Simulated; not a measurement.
# Sr$_{4}$Al$_{2}$AgAu$_{3}$, a cell with a point defect

```
CELL_PARAMETERS angstrom
-5.48388 0.08154 3.13227
5.46289 -0.00137 3.09612
-0.07252 8.14611 3.21755
ATOMIC_POSITIONS crystal
Sr 0.30928 0.62901 0.10366
Sr 0.77761 0.40919 0.95077
Sr 0.42363 0.55805 0.60227
Sr 0.15671 0.99610 0.37589
Au 0.76082 0.07485 0.23713
Au 0.37036 0.05934 0.72705
Au 0.86486 0.98327 0.76989
Ag 0.73227 0.59345 0.24166
Al 0.01419 0.99921 0.98560
Al 0.73898 0.28367 0.46849
```

The numbers come from plane-wave PAW DFT: r2SCAN, no spin polarisation, 500 eV, 4×4×3 (shifted by 0.5, 0.5, 0 steps) k points, fermi-dirac occupations (width 0.1 eV). Nothing was relaxed.

- Stress: The pressure is 2.3 GPa (compression positive), so with the atoms held at these fractions the cell would first expand; the forces are large, so a full relaxation may end otherwise. The principal stresses 1.2, 1.7, 4.0 GPa differ, so its shape would change too.
- Forces: The largest is on Au7: 2.60 eV/Å, components (1.22, -1.75, -1.49). It makes 170° with the line to a nearest neighbour, Al9 at 2.27 Å, pointing away from it.
- At the Fermi level: It is a metal, with about 6.1 states/eV a cell as the mean within 0.25 eV of the Fermi level.
- Formation energy: -0.44 eV an atom against the elements' usual phases (free molecules for gases, crystals otherwise, with no correction for O₂ or N₂), so it is bound against them; other compounds may still compete. Relaxing would lower it.

Origin: a cell with a point defect, so it need not be a known compound. Caveats: the k mesh is coarse if the cell is a metal; atoms or cell far from equilibrium.

Cost: the run behind this (10 atoms in its input) took 2.6 min on 2 threads (processor not recorded). The program was a development build.
